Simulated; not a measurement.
**RaH₂ in the fluorite structure**

Level of theory: DFT, PBE, scalar-relativistic, no spin polarisation; plane waves to 600 eV with PAW datasets, 10×10×10 k-mesh, Gaussian smearing of 0.05 eV; PAW files: the program's generated set soft_2.

```cif
data_structure
_symmetry_space_group_name_H-M 'P 1'
_symmetry_Int_Tables_number 1
_cell_length_a 4.6331
_cell_length_b 4.6331
_cell_length_c 4.6331
_cell_angle_alpha 60.000
_cell_angle_beta 60.000
_cell_angle_gamma 60.000
_cell_volume 70.32
loop_
_atom_site_label
_atom_site_type_symbol
_atom_site_fract_x
_atom_site_fract_y
_atom_site_fract_z
_atom_site_occupancy
Ra1 Ra 0.00000 0.00000 0.00000 1
H1 H 0.25000 0.25000 0.25000 1
H2 H 0.75000 0.75000 0.75000 1
```

The cell came from substitution into a structure type; whether the compound takes it is for experiment to say.

The geometry was relaxed with PBE and stays fixed; the gap of the first row includes a band path, the others are on their meshes. A negative pressure means that the level wants a smaller cell.

```tsv
level	k-mesh	gap (eV)	P (GPa)	rough cost (core-min)
PBE	10×10×10	1.63	0.0	–
r²SCAN	10×10×10	1.92	0.1	0.3
PBE with spin–orbit coupling	10×10×10	1.64	-0.2	1.2
```

Problem. And under PBEsol (10×10×10): gap, pressure?

Solution. Gap 1.38 eV, pressure -1.1 GPa; cost about 12 core-seconds.

Problem. And under LDA (10×10×10): gap, pressure?

Solution. Gap 1.19 eV, pressure -1.9 GPa; cost about 11 core-seconds.

**Why the levels differ.**

To first order a pressure P at this geometry moves the equilibrium volume by ΔV/V ≈ P/B0, with B0 = 25 GPa from PBE's equation of state: PBE with spin–orbit coupling −0.17/25.2 = −0.7 %, about 23.3 Å³/atom; PBEsol −1.12/25.2 = −4.5 %, about 22.4 Å³/atom; LDA −1.89/25.2 = −7.5 %, about 21.7 Å³/atom (from 23.44). These are estimates, not relaxations, and those over 6 % overshoot where the cell shrinks, since it stiffens.

The pressures rise from LDA over PBEsol to PBE. The gradient terms favour an uneven density and so weaken the binding; PBEsol's are smaller than PBE's, and LDA has none.

Spin–orbit coupling leaves the gap on the mesh nearly as it is, so the states at the edges carry little orbital momentum on heavy atoms, or both edges shift alike.

Kohn–Sham gaps of semilocal functionals lie under measured ones, often by a third or more.

Pressures are a third of the stress tensor's trace; costs are rough, on shared cores.
